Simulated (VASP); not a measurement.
Runs of VASP 6.6.1 on GdS. Symmetry: F-43m, No. 216, cubic system. The conventional cell has a = 6.092 Å, b = 6.092 Å, c = 6.092 Å, α = 90.00°, β = 90.00°, γ = 90.00°. Gd (site symmetry -43m) is surrounded by 4 S at 2.64 Å. Around S (site symmetry -43m) lie 4 Gd at 2.64 Å. The cell comes from a database or a generator and needn't be the stable form of this composition.

| level | spin | U | fixed moment (μB) | gap on the mesh (eV) | pressure (GPa) | moment (μB) |
| --- | --- | --- | --- | --- | --- | --- |
| LDA+U | collinear, random start | Gd f U = 5 eV | - | none | -0.2 | 7.32 |
| LDA | collinear, ferromagnetic start | - | 3 | - | (b) | 3.00 |
| LDA | non-collinear, random start | - | - | none | 0.6 | 6.70 |
| LDA+U | collinear, ferromagnetic start | Gd f U = 5 eV | - | none | -0.5 | 7.31 |
| LDA | collinear, ferromagnetic start | - | - | none | (a) | 6.69 |

Alike in all rows: task single point; potentials or basis VASP PAW PBE potentials, release 64 (Gd, S); cell as given; k mesh 5 × 5 × 5; cutoff (eV) 520; smearing gaussian 0.05 eV.

Q: Fill in the values left out.

A: (a) 0.5; (b) 0.9.

Caveats: the PAW data sets were made with another functional, which shifts forces and pressure a little; spin-orbit coupling is left out, which moves the levels of the heavy elements; a cell with one magnetic atom can't hold antiferromagnetic order, which such compounds often take; without U or exact exchange the f levels are misplaced, which can close gaps and shift moments and volumes (some runs); the moment is held away from its start (some runs); the total moment is fixed, so each spin has its own Fermi level (some runs).

A k mesh can miss the band edges, and the runs leave out spin-orbit coupling on Gd.

A gap of «none» marks a metal or a gap under the smearing width.

Wall-clock times with 2 atoms in the input: LDA+U single point (2 runs), 14 to 41 s each; LDA single point (3 runs), 17 s to 8.8 min each. They ran on one MPI rank of Intel Xeon 6975P-C (Granite Rapids). Launch command of the longest: `mpirun -np 1 vasp_ncl > vasp.out`. The times give a sense of scale, and aren't a controlled comparison. The hosts were shared, so the times are rough.
